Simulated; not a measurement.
An input:

```yaml
crystal:
  lattice:
    - [0.0, 2.7031961838, 2.7031961838]
    - [2.7031961838, 0.0, 2.7031961838]
    - [2.7031961838, 2.7031961838, 0.0]
  atoms:
    - { symbol: Na, position: [0.0, 0.0, 0.0] }
hamiltonian:
  xc: rpbe
  pseudopotentials:
    kind: paw
    paw:
      Na: "pseudopotentials/Na.paw"
basis:
  ecutwfc: 420
  fft_grid_basis: typed
kpoints:
  mp_grid: { grid: [17, 17, 17], shift: [0, 0, 0] }
magnetization:
  spin_polarized: false
scf:
  occupations: { method: fermi_dirac, width: 0.1 }
```

Output

```
Engine: dft, aarch64-unknown-linux-gnu
Pseudopotentials: kind: paw
Pseudopotential: Na, paw, valence charge 9, recommended cutoff 420 eV (normal) 
Functional definition: RPBE
  parameter kappa = 0.804
  parameter beta = 0.06672455060314922
  exchange = rpbe_x(kappa = kappa, mu = beta*pi^2/3)
  correlation = pbe_c(beta = beta)
Crystal: 1 atoms, lattice volume = 39.506 Å³
Basis set: ecut = 420 eV, 749 PW (Γ)
Bands: 9, of which v1, the nominal top of the filled ones, is band 5 counted from 1 (4 counted from 0)
Symmetry: 48 space group operations
Space group: Fm-3m (ITA 225), of the structure as read, at distance tolerance 3.4e-5 Å
k-points: 165 of 4913
Non-local potential: Na, projectors of the file, l = 0: 3, l = 1: 2, l = 2: 1
PAW form: soft (Blöchl's): semilocal exchange-correlation on the pseudo side does not see the compensation charge
PAW frozen core: Na, regenerated for the run's functional, and the local potential with it (the file was generated under x = pbe(κ = 0.804, μ = 0.2195149727645171), c = pbe(β = 0.06672455060314922))
PAW one-centre angular grid: Na, 110 points (default); XC on 64 Gauss nodes
Initial density: superposition of atomic densities (neutral atoms: chi_scale 0, normalization atom), corrected by the library's trained network
Initial wavefunctions: pseudopotential atomic-orbital guess
Functional: x = rpbe, c = pbe(β = 0.06672455060314922)
SCF iter   1: F=—  HF=-1489.113781 eV  |F-HF|=—  |Δ(HF+E_count)|=         —  Δρ=2.11e-3  dr2=8.20e-4  ethr=1.77e-3  ⟨swp⟩=4.9  Hψ=9467  notcnv=0
SCF iter   2: F=—  HF=-1489.113358 eV  |F-HF|=—  |Δ(HF+E_count)|=   4.23e-4  Δρ=5.38e-4  dr2=9.60e-5  ethr=9.11e-6  ⟨swp⟩=2.0  Hψ=3516  notcnv=0
SCF iter   3: F=—  HF=-1489.113422 eV  |F-HF|=—  |Δ(HF+E_count)|=   6.36e-5  Δρ=2.04e-4  dr2=1.55e-5  ethr=1.07e-6  ⟨swp⟩=1.2  Hψ=1526  notcnv=0
iter 4 did not close the SCF: its close was put off for the readings that it lacked (scf_convergence_deferred on its scf_iter line)
SCF iter   4: F=-1489.113433 eV  HF=-1489.113433 eV  |F-HF|=1.57e-8  |Δ(HF+E_count)|=   1.12e-5  Δρ=1.10e-5  dr2=1.68e-8  ethr=1.72e-7  ⟨swp⟩=1.6  Hψ=1591  notcnv=0
iter 5 did not close the SCF: its close was put off for the readings that it lacked (scf_convergence_deferred on its scf_iter line)
SCF iter   5: F=-1489.113433 eV  HF=-1489.113433 eV  |F-HF|=2.19e-10  |Δ(HF+E_count)|=   1.75e-8  Δρ=1.59e-6  dr2=2.66e-10  ethr=1.86e-10  ⟨swp⟩=2.0  Hψ=2271  notcnv=0
SCF iter   6: F=-1489.113433 eV  HF=-1489.113433 eV  |F-HF|=6.82e-13  |Δ(HF+E_count)|=  6.75e-11  Δρ=1.25e-7  dr2=1.69e-12  ethr=2.96e-12  ⟨swp⟩=1.0  Hψ=4388  notcnv=0
SCF 1 converged in 6 iterations: F = -1489.113433 eV  dr2 = 1.69e-12
SCF converged after 6 iterations
Free energy (F): -1489.113433 eV
Harris-Foulkes:  -1489.113433 eV  (|F-HF|=6.82e-13)
Internal energy: -1489.096624 eV  (E = F + TS)
E sigma→0 (E₀):  -1489.105029 eV
Entropy (-TS):   -0.016809 eV (-16.809 meV/atom)
Fermi energy:    1.580644 eV
--- Per-component energies (eV) ---
  E_band       = -242.996586
  E_kinetic    = 120.117648
  E_local      = -1461.344009  (includes V_loc(G=0)·N_el)
  E_nonlocal   = 114.717338
  E_hartree    = 536.077891
  E_xc         = -38.675173
  E_vxc        = -49.341827  (∫ρ·V_xc dr)
  E_paw        = -265.397808  (= ΣΔE_a)
  E_vpaw       = -39.301513  (= ΣTr[D̂ρ^β])
  E_aug_tail   = -0.000035  (compensation charges beyond the density's cutoff)
  E_ewald      = -494.567458
  E_core_change = -0.025019  (= ΣΔE_core)
  E_smearing   = -0.016809  (= −TS)
  E_closure    = 0.000000  (closes the sum)
  Σ components = -1489.113433   (vs F -1489.113433, Δ=0.00e0)
```

Cost: the run behind this needed 2 s (wall time) on 2 threads (processor not recorded). The program was a development build.
